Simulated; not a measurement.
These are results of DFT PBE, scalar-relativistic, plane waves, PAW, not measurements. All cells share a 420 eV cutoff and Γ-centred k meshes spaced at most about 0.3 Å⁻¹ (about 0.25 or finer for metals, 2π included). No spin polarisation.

These are static total energies at zero pressure.

Two forms of Sc2SbP3 were relaxed alike.

A.

```cif
data_structure
_symmetry_space_group_name_H-M 'P6/mmm'
_symmetry_Int_Tables_number 191
_cell_length_a 5.8014
_cell_length_b 5.8014
_cell_length_c 4.0219
_cell_angle_alpha 90.000
_cell_angle_beta 90.000
_cell_angle_gamma 120.000
_cell_volume 117.23
loop_
_atom_site_label
_atom_site_type_symbol
_atom_site_symmetry_multiplicity
_atom_site_Wyckoff_symbol
_atom_site_fract_x
_atom_site_fract_y
_atom_site_fract_z
_atom_site_occupancy
Sc1 Sc 2 c 0.33333 0.66667 0.00000 1
Sb1 Sb 1 a 0.00000 0.00000 0.00000 1
P1 P 3 g 0.50000 0.00000 0.50000 1
```

B.

```cif
data_structure
_symmetry_space_group_name_H-M 'P6/mmm'
_symmetry_Int_Tables_number 191
_cell_length_a 6.2434
_cell_length_b 6.2434
_cell_length_c 3.7609
_cell_angle_alpha 90.000
_cell_angle_beta 90.000
_cell_angle_gamma 120.000
_cell_volume 126.96
loop_
_atom_site_label
_atom_site_type_symbol
_atom_site_symmetry_multiplicity
_atom_site_Wyckoff_symbol
_atom_site_fract_x
_atom_site_fract_y
_atom_site_fract_z
_atom_site_occupancy
Sc1 Sc 2 d 0.33333 0.66667 0.50000 1
Sb1 Sb 1 a 0.00000 0.00000 0.00000 1
P1 P 3 f 0.50000 0.00000 0.00000 1
```

**Question.** Which would you expect to be lower, and how large is the difference?

**Answer.** B is lower, by 36 meV/atom. A has space group P6/mmm (No. 191), 19.5 Å³/atom and no gap on its mesh; B has space group P6/mmm (No. 191), 21.2 Å³/atom and no gap. The shortest distance is 2.62 Å (Sc–P) in A and 2.60 Å (Sc–P) in B. The lower one is the more open, so pressure narrows the difference. In A, Sc has 6 P at 2.62 Å, 3 Sc at 3.35 Å and 3 Sb at 3.35 Å; Sb is surrounded by 6 Sc at 3.35 Å and 12 P at 3.53 Å; P has 4 Sc at 2.62 Å, 4 P at 2.90 Å and 4 Sb at 3.53 Å. In B, Sc is surrounded by 6 P at 2.60 Å; around Sb lie 6 P at 3.12 Å; around P lie 4 Sc at 2.60 Å, 2 Sb at 3.12 Å and 4 P at 3.12 Å. Both come from invented guesses. The lowest form computed isn't among them: it has space group P-4m2 (No. 115), 19.4 Å³/atom and lies 28 meV/atom below the best shown.

Spin–orbit coupling, which can matter for Sb, is left out. Cells relaxed within their symmetry can be saddle points. Some structure types and database cells were kept out of the candidates from the start, so a known form may be missing.
